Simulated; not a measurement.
Relaxed sheet of TiTe2 (a trial structure of the 1T type), cell area A = 11.727 Å²:

```
Ti Te
1.0
     3.67982    0.00000    0.00000
    -1.83991    3.18682    0.00000
     0.00000    0.00000   32.00000
Ti Te
1 2
Direct
  0.00000 0.00000 0.50000
  0.33333 0.66667 0.55506
  0.66667 0.33333 0.44494
```

These are results of an electronic-structure code, DFT PBE+D3(BJ), scalar-relativistic, plane waves, PAW, not measurements. Cutoff 420 eV; k points 15×15×1 on the computed 3-atom cell (Γ-centred); Gaussian smearing, width 0.10 eV; no spin polarisation. The sheet is isolated along c (Coulomb cut-off).

Under biaxial strain, atoms relaxed, stress positive in compression; ΔE is the free energy at this smearing, of which the stress is the derivative:

```csv
strain (%),σxx (N/m),σyy (N/m),ΔE (meV/cell),thickness (Å)
-2,1.325,1.325,18.23,3.589
+2,-1.139,-1.139,17.66,3.459
```

(1) Which in-plane elastic constants follow from the stresses?

(2) Do the energies agree?

(3) The unstrained thickness between the outer atoms is 3.524 Å. How does it respond?

Results:

(1) With εxx = εyy = ε the tension along x is (C11 + C12)ε. The central difference gives C11 + C12 = (1.325 − (-1.139))/0.04 = 61.6 N/m and C22 + C12 = 61.6 N/m. The layer modulus for a change of area, (C11 + C22 + 2C12)/4, is 30.8 N/m.

(2) The second difference [ΔE(−ε) + ΔE(+ε)]/(A·ε²) = (18.23 + 17.66) meV/(11.727 Å² × 0.0004) × 16.02 N/m per eV/Å² = 122.6 N/m should equal C11 + C22 + 2C12 = 123.2 N/m; they differ by 0.5 %, so the two routes agree. The stress in compression and in tension differ in size because of the third-order constants.

(3) d ln t/dε = (3.459 − 3.589)/(3.524 × 0.04) = -0.92: the sheet thins as it is stretched, as its bonds turn towards the plane.

Wall times with 3 atoms in the input, where recorded: PBE+D3(BJ) relaxation (5 runs), 58 to 73 s each; PBE+D3(BJ) cell relaxation, 72 s. They ran on one thread (processor not recorded). The times give a sense of scale, and aren't a controlled comparison. The program was a development build.
